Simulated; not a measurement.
**What a trial cell of KBaCl3 relaxes into**

Method: DFT PBE, scalar-relativistic, plane waves, PAW. Cutoff 420 eV, Γ-centred k mesh, Gaussian smearing, no spin polarisation in the final step.

The start puts KBaCl3 on the sites of a reported KIO3 cell (R3m, No. 160), with Ba in place of I, Cl in place of O, at a guessed volume.

```
K Ba Cl
1.0
     3.64656    2.10534    3.03869
    -3.64656    2.10534    3.03869
     0.00000   -4.21069    3.03869
K Ba Cl
1 1 3
Direct
  0.00930 0.00930 0.00930
  0.50000 0.50000 0.50000
  0.54420 0.10720 0.54420
  0.54420 0.54420 0.10720
  0.10720 0.54420 0.54420
```

Cell and atoms relax at zero pressure; the relaxation can't lower the symmetry of the start. After a coarse first stage the cell is made exact in the group found at 0.06 Å.

The zero of energy is the elements' standard structures at the same level (Cl₂ as a molecule); no fitted shifts are applied.

(1) What does it relax into?

(2) What are its volume, energy, density and gap?

Answers

(1) It keeps R3m (No. 160). Conventional cell: a = 8.441 Å, c = 10.815 Å. K is coordinated by 3 Cl at 3.13 Å; around Ba lie 6 Cl at 3.02–3.08 Å; Cl has 2 Ba at 3.02–3.08 Å and 1 K at 3.13 Å.

Space group R3m:H (No. 160). a = 8.441 Å, b = 8.441 Å, c = 10.815 Å, α = 90.00°, β = 90.00°, γ = 120.00°
```tsv
atom	site	symmetry	x	y	z
K	3a	3m	0.3333	0.6667	0.6071
Ba	3a	3m	0.3333	0.6667	0.2127
Cl	9b	.m	0.5122	0.4878	0.0728
```

(2) The volume per atom is 44.49 Å³ and the density is 2.11 g/cm³. The energy over the elements is -2.262 eV/atom and the gap on the 6×6×6 mesh is 4.54 eV.

The final run used a 6×6×6 mesh on its 5-atom cell and 0.02 eV smearing. Symmetry constrained the relaxation, so the result can be a saddle point. The steps took of the order of 2.6 core-minutes in all.